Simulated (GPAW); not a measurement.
# TiSe (Pm-3m) in GPAW: reference runs

Reference runs on TiSe: the cell as given.

Program: GPAW 26.7.0. These are calculated values, not measurements. Logs are shortened: lines on timing, memory, paths and dates and some standing lists are left out, and cuts for length are marked. The log counts tension as positive stress, the text compression.

**1. The crystal as given**

The structure is cubic, space group Pm-3m (No. 221). The conventional cell has a = 3.204 Å, b = 3.204 Å, c = 3.204 Å, α = 90.00°, β = 90.00°, γ = 90.00°. Around Ti (site symmetry m-3m) lie 8 Se at 2.77 Å. Around Se (site symmetry m-3m) lie 8 Ti at 2.77 Å.

The cell was built by a generator and needn't be a form met in nature.

**2. Single point, PBE**

run.py

```python
from ase import Atoms
from ase.dft.bandgap import bandgap
from ase.io import write
from ase.units import Bohr, GPa
from gpaw import GPAW, PW
from gpaw.elf import elf_from_dft_calculation

atoms = Atoms(['Ti', 'Se'],
              cell=[[3.20359, 0.0, 0.0],
                    [0.0, 3.20359, 0.0],
                    [0.0, 0.0, 3.20359]],
              scaled_positions=[[0.0, 0.0, 0.0],
                                [0.5, 0.5, 0.5]],
              pbc=True)

calc = GPAW(mode=PW(600),
            xc='PBE',
            kpts={'size': (8, 8, 8), 'gamma': True},
            occupations={'name': 'fermi-dirac', 'width': 0.05},
            nbands=19,
            convergence={'density': 1e-05, 'energy': 1e-05},
            maxiter=150,
            txt='gpaw.txt')
atoms.calc = calc
energy = atoms.get_potential_energy()
forces = atoms.get_forces()
stress = atoms.get_stress()
calc.write('gs.gpw')
write('result.traj', atoms)
print(f'Energy: {energy:.6f} eV')
print('Forces (eV/A):')
print(forces.round(4))
print('Stress (GPa):', (stress / GPa).round(3))
print('Fermi level:', round(calc.get_fermi_level(), 4), 'eV')
print(f'Gap: {bandgap(calc)[0]:.4f} eV, direct: {bandgap(calc, direct=True)[0]:.4f} eV')

# fields on the real-space grid
write('density.cube', atoms, data=calc.get_pseudo_density() * Bohr**3)
write('potential.cube', atoms, data=calc.get_electrostatic_potential())
write('elf.cube', atoms, data=elf_from_dft_calculation(calc).data)
```

Potentials or basis: GPAW PAW data sets (gpaw-data 1.2.1), pw.

Command:

```
$ OMP_NUM_THREADS=1 python run.py
```

gpaw.txt:

```text
__  _  _
 | _ |_)|_||  |
 |__||  | ||/\| - 26.7.0

Input parameters:
  mode=PW(ecut=600.0),
  convergence={'density': 1e-05, 'energy': 1e-05},
  kpts=MonkhorstPack(size=(8, 8, 8), gamma=True),
  maxiter=150,
  nbands=19,
  occupations=Occupations(name='fermi-dirac', width=0.05),
  xc=XC(name='PBE')

Diagonalizing LCAO Hamiltonian
Converting LCAO to pw mode
   .-------.
  /|       |
 * |       |
 | |  Se   |
 | .-------.
 |/       /
 Ti------*

Atoms  # Å, Bohr magnetons
|   | symbol |        x |        y |        z |    initial magnetic moments |
|---|--------|----------|----------|----------|-----------------------------|
| 0 |     Ti | 0.000000 | 0.000000 | 0.000000 | ( 0.0000,  0.0000,  0.0000) |
| 1 |     Se | 1.601795 | 1.601795 | 1.601795 | ( 0.0000,  0.0000,  0.0000) |

Unit cell  # Å
| periodic |        x |        y |        z |  lengths |    angles |
|----------|----------|----------|----------|----------|-----------|
|      yes | 3.203590 | 0.000000 | 0.000000 | 3.203590 | 90.000000 |
|      yes | 0.000000 | 3.203590 | 0.000000 | 3.203590 | 90.000000 |
|      yes | 0.000000 | 0.000000 | 3.203590 | 3.203590 | 90.000000 |

Number of symmetries: 48
Symmetry operations  # r_c * U_cc + t_c -> r_c
|    | kind |            matrix            |
|----|------|------------------------------|
|  0 |  E   |  1, 0, 0,  0, 1, 0,  0, 0, 1 |
|  1 |  σ   |  1, 0, 0,  0, 1, 0,  0, 0,-1 |
|  2 |  σ   |  1, 0, 0,  0, 0, 1,  0, 1, 0 |
|  3 |  C4  |  1, 0, 0,  0, 0, 1,  0,-1, 0 |
|  4 |  C4  |  1, 0, 0,  0, 0,-1,  0, 1, 0 |
|  5 |  σ   |  1, 0, 0,  0, 0,-1,  0,-1, 0 |
|  6 |  σ   |  1, 0, 0,  0,-1, 0,  0, 0, 1 |
|  7 |  C2  |  1, 0, 0,  0,-1, 0,  0, 0,-1 |
|  8 |  σ   |  0, 1, 0,  1, 0, 0,  0, 0, 1 |
|  9 |  C2  |  0, 1, 0,  1, 0, 0,  0, 0,-1 |
| 10 |  C3  |  0, 1, 0,  0, 0, 1,  1, 0, 0 |
| 11 |  S6  |  0, 1, 0,  0, 0, 1, -1, 0, 0 |
| 12 |  S6  |  0, 1, 0,  0, 0,-1,  1, 0, 0 |
| 13 |  C3  |  0, 1, 0,  0, 0,-1, -1, 0, 0 |
| 14 |  C4  |  0, 1, 0, -1, 0, 0,  0, 0, 1 |
| 15 |  S4  |  0, 1, 0, -1, 0, 0,  0, 0,-1 |
| 16 |  C3  |  0, 0, 1,  1, 0, 0,  0, 1, 0 |
| 17 |  S6  |  0, 0, 1,  1, 0, 0,  0,-1, 0 |
| 18 |  σ   |  0, 0, 1,  0, 1, 0,  1, 0, 0 |
| 19 |  C4  |  0, 0, 1,  0, 1, 0, -1, 0, 0 |
| 20 |  C2  |  0, 0, 1,  0,-1, 0,  1, 0, 0 |
| 21 |  S4  |  0, 0, 1,  0,-1, 0, -1, 0, 0 |
| 22 |  S6  |  0, 0, 1, -1, 0, 0,  0, 1, 0 |
| 23 |  C3  |  0, 0, 1, -1, 0, 0,  0,-1, 0 |
| 24 |  S6  |  0, 0,-1,  1, 0, 0,  0, 1, 0 |
| 25 |  C3  |  0, 0,-1,  1, 0, 0,  0,-1, 0 |
| 26 |  C4  |  0, 0,-1,  0, 1, 0,  1, 0, 0 |
| 27 |  σ   |  0, 0,-1,  0, 1, 0, -1, 0, 0 |
| 28 |  S4  |  0, 0,-1,  0,-1, 0,  1, 0, 0 |
| 29 |  C2  |  0, 0,-1,  0,-1, 0, -1, 0, 0 |
| 30 |  C3  |  0, 0,-1, -1, 0, 0,  0, 1, 0 |
| 31 |  S6  |  0, 0,-1, -1, 0, 0,  0,-1, 0 |
| 32 |  C4  |  0,-1, 0,  1, 0, 0,  0, 0, 1 |
| 33 |  S4  |  0,-1, 0,  1, 0, 0,  0, 0,-1 |
| 34 |  S6  |  0,-1, 0,  0, 0, 1,  1, 0, 0 |
| 35 |  C3  |  0,-1, 0,  0, 0, 1, -1, 0, 0 |
| 36 |  C3  |  0,-1, 0,  0, 0,-1,  1, 0, 0 |
| 37 |  S6  |  0,-1, 0,  0, 0,-1, -1, 0, 0 |
| 38 |  σ   |  0,-1, 0, -1, 0, 0,  0, 0, 1 |
| 39 |  C2  |  0,-1, 0, -1, 0, 0,  0, 0,-1 |
| 40 |  σ   | -1, 0, 0,  0, 1, 0,  0, 0, 1 |
| 41 |  C2  | -1, 0, 0,  0, 1, 0,  0, 0,-1 |
| 42 |  C2  | -1, 0, 0,  0, 0, 1,  0, 1, 0 |
| 43 |  S4  | -1, 0, 0,  0, 0, 1,  0,-1, 0 |
| 44 |  S4  | -1, 0, 0,  0, 0,-1,  0, 1, 0 |
[... 63 lines left out ...]
      core: 1.02  # [Å]
    projectors
    | kind |    occ | energy [eV] | rcut [Å] |
    |------|--------|-------------|----------|
    |   3s |  2.000 |     -62.623 |    1.270 |
    |   4s |  2.000 |      -4.466 |    1.270 |
    |   3p |  6.000 |     -38.862 |    1.058 |
    |   4p |  0.000 |      -1.466 |    1.058 |
    |   3d |  2.000 |      -4.258 |    1.058 |
    |    d |        |      22.953 |    1.058 |

    Using partial waves for Ti as LCAO basis

  Se:
    name:    Selenium
    Z:       34.0
    valence: 6
    core:    28
    charge:  0.0  # [|e|]
    compensation charges:
      type: gauss
      rc: 0.27  # [Å]
      lmax: 2
    cutoffs:
      filter: 1.77  # [Å]
      core: 2.67  # [Å]
    projectors
    | kind |    occ | energy [eV] | rcut [Å] |
    |------|--------|-------------|----------|
    |   4s |  2.000 |     -17.277 |    0.847 |
    |   4p |  4.000 |      -6.512 |    1.005 |
    |    s |        |       9.935 |    0.847 |
    |    p |        |      20.699 |    1.005 |
    |    d |        |       0.000 |    0.847 |

    Using partial waves for Se as LCAO basis

Reference energy: -89327.546412  # eV

eigensolver:
  PPCG
  Converge bands: occupied
  niter=2

density mixing:
  MSR1-Mixer
  Pratt-step length: 0.05
  Maximum mixing coefficient: 0.75
  Old densities: 10
  SVD Regularization: 0.005
  Good broyden scale: 1.0
  Trust region scale: 1.0
  Backstep threshold: 4.0
  History deletion threshold: 6.0
  Fourier metric: weight=20.0, sigma=0.015

occupation numbers:
  Fermi-Dirac:
    width: 0.0500  # eV

poisson solver:
  ecut: 4800.0  # eV

xc functional:
  name: PBE with 2 nearest neighbor stencil

convergence criteria:
- Maximum integral of absolute [dens]ity change: 1e-05 electrons / valence electron
- Maximum [total energy] change in last 3 cyles: 1e-05 eV / valence electron
- Maximum integral of absolute [eigenst]ate change: 4e-08 eV^2 / valence electron
maximum number of iterations: 150

SCF iterations
|iter     | |      energy | eigst |  dens |
|---------|-|-------------|-------|-------|
|iter:   1| |  -11.878480 | +0.17 |       |
|iter:   2| |  -11.870622 | -2.77 | -1.44 |
|iter:   3| |  -11.853115 | -2.41 | -1.48 |
|iter:   4| |  -11.859208 | -3.16 | -1.89 |
|iter:   5| |  -11.860314 | -3.96 | -2.38 |
|iter:   6| |  -11.860252 | -5.54 | -3.24 |
|iter:   7| |  -11.860254c| -7.41c| -3.94 |
|iter:   8| |  -11.860254c| -7.70c| -4.23 |
|iter:   9| |  -11.860254c| -9.27c| -5.70c|

Converged in 9 steps
Energy contributions relative to reference atoms: (reference = -89327.546412)

Energy contributions:
  Kinetic:          14.351590
  Coulomb:         -12.510555
  Zero:             -0.063010
  External:          0.000000
  Xc:              -13.635063
  Entropy:          -0.006432
  Spinorbit:         0.000000
  ----------------------------
  Free energy:     -11.863470
  Extrapolated:    -11.860254

dipole moment: (-10.154360, -10.154360, -10.154360)  # |e|*Ang

Fermi level: 10.740
Eigenvalues  # (at kpt = [0.000, 0.000, 0.000])
| band index |      eig [eV] | occ [0-2] |
|------------|---------------|-----------|
|          0 |       -46.637 |     2.000 |
|        ... |               |           |
|          2 |       -22.851 |     2.000 |
|          3 |       -22.851 |     2.000 |
|          4 |        -5.154 |     2.000 |
|          5 |         8.935 |     2.000 |
|          6 |         8.935 |     2.000 |
|          7 |         9.064 |     2.000 |
[... 9 lines left out ...]
|         17 |        27.431 |     0.000 |
|         18 |        27.431 |     0.000 |

No gap
No difference between direct/indirect transitions

Forces  # eV/Ang
|        x |        y |        z |
|----------|----------|----------|
| -0.00000 | -0.00000 | -0.00000 |  # Ti   0
|  0.00000 | -0.00000 |  0.00000 |  # Se   1

Stress tensor  # eV/Ang^3
|        x |        y |        z |
|----------|----------|----------|
| 0.001306 | 0.000000 | 0.000000 |
| 0.000000 | 0.001306 | 0.000000 |
| 0.000000 | 0.000000 | 0.001306 |

# Writing to gs.gpw (mode='')
```

It took 9.8 s on 1 thread of Arm Neoverse V2, shared host; peak memory 0.15 GiB.

What came out:

| Property | Result |
| --- | --- |
| Free energy | -11.8635 eV |
| Pressure | -0.2 GPa |
| Band gap on the k mesh | none (metal or under the smearing width) |

Levels at points of the mesh, in eV from the Fermi level:
```tsv
k point	band 5	band 6	band 7	band 8	band 9	band 10	band 11	band 12	band 13	band 14
(0.00, 0.00, 0.00)	-15.89	-1.81	-1.81	-1.68	-1.68	-1.68	1.33	1.33	1.33	3.00
(0.50, 0.00, 0.00)	-14.44	-7.94	-2.52	-2.52	-0.96	1.52	2.03	3.59	3.59	5.23
(0.50, 0.50, 0.00)	-13.70	-5.98	-5.98	-1.86	-0.05	0.27	0.27	0.97	2.20	4.11
(0.50, 0.50, 0.50)	-12.35	-6.24	-6.24	-6.24	2.26	2.26	2.40	2.40	2.40	3.70
```
